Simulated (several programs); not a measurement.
**Many methods on one cell: HfOSe (Janus 2H monolayer)**

HfOSe (Janus 2H monolayer), relaxed with r2SCAN in the unnamed code, was computed with several methods. In-plane lattice: a = 3.359 Å, b = 3.359 Å, γ = 120.0°; thickness between the outer nuclei 2.77 Å. Hf has 3 O at 2.15 Å and 3 Se at 2.67 Å; O has 3 Hf at 2.15 Å and 1 Se at 2.77 Å; Se has 3 Hf at 2.67 Å and 1 O at 2.77 Å. The calculation is spin-unpolarised, and the structure need not be a phase that has been made.

```xyz
3
Lattice="3.3591 0.0000 0.0000 -1.6796 2.9091 0.0000 0.0000 0.0000 30.5068" Properties=species:S:1:pos:R:3 pbc="T T F"
Hf    0.0000    1.9394    9.3023
O     1.6796    0.9697   10.2362
Se    1.6796    0.9697    7.4615
```
The sheet repeats along a and b alone.

Gaps and times are for a single point on this cell. Times are rough, from shared hosts (Arm Neoverse N1), and each method has its own mesh and cell size. PM6 (MOPAC), PM7 (MOPAC), GFN1-xTB (tblite), GFN2-xTB (tblite) treat a cluster of cells at its zone centre, which samples few k points: where these miss a band edge, the gap comes out too large for that reason alone. Gaps from k meshes are read at a limited set of points (mesh, symmetry points, PBE's band edges), so each method's own least gap may be somewhat smaller. xTB and the PM methods were fitted mostly to molecules, and can miss a solid's gap by electronvolts. Minimal bases can be far off for gaps. Times of the plane-wave ladder aren't listed, since it ran on unlike processors and cards. GLLB-SC's gap includes the derivative discontinuity. d marks a direct gap, i an indirect one (no mark: not told apart), a dash a value that wasn't computed or didn't pass its checks.

```
                              method              kind  gap (eV)  atoms computed  processor time
                   GFN1-xTB (tblite)     tight binding      0.58         cluster               –
                   GFN2-xTB (tblite)     tight binding      0.28         cluster               –
                         PM7 (MOPAC)    semi-empirical      4.66         cluster               –
                         PM6 (MOPAC)    semi-empirical      3.17         cluster               –
light PBE (260 eV and a coarse mesh)  light plane-wave    0.58 i               3           9.6 s
                             PBE+SOC         semilocal    0.47 i               3               –
                                 LDA         semilocal    0.52 i               3               –
              PBE/single zeta (GPAW)       small basis    0.60 i               3               –
                                 PBE         semilocal    0.58 i               3               –
                             LC-ωPBE            hybrid    5.67 i               3               –
                               HSE06            hybrid    1.21 i               3               –
                                PBE0            hybrid    1.91 i               3               –
                             r2SCANh            hybrid    1.34 i               3               –
                              r2SCAN         semilocal    0.85 i               3               –
                           HSE06+SOC            hybrid    1.12 i               3               –
                      GLLB-SC (GPAW)   model potential      1.16               3               –
```

Against HSE06 (1.21 eV) and with closed or daggered gaps left aside, the nearest gap at the points sampled is that of GLLB-SC (GPAW) (-0.05 eV) and the farthest that of LC-ωPBE (+4.46 eV). HSE06 is only a yardstick of convenience, and nearness to it can be luck.

Only the rows marked +SOC include spin-orbit coupling.
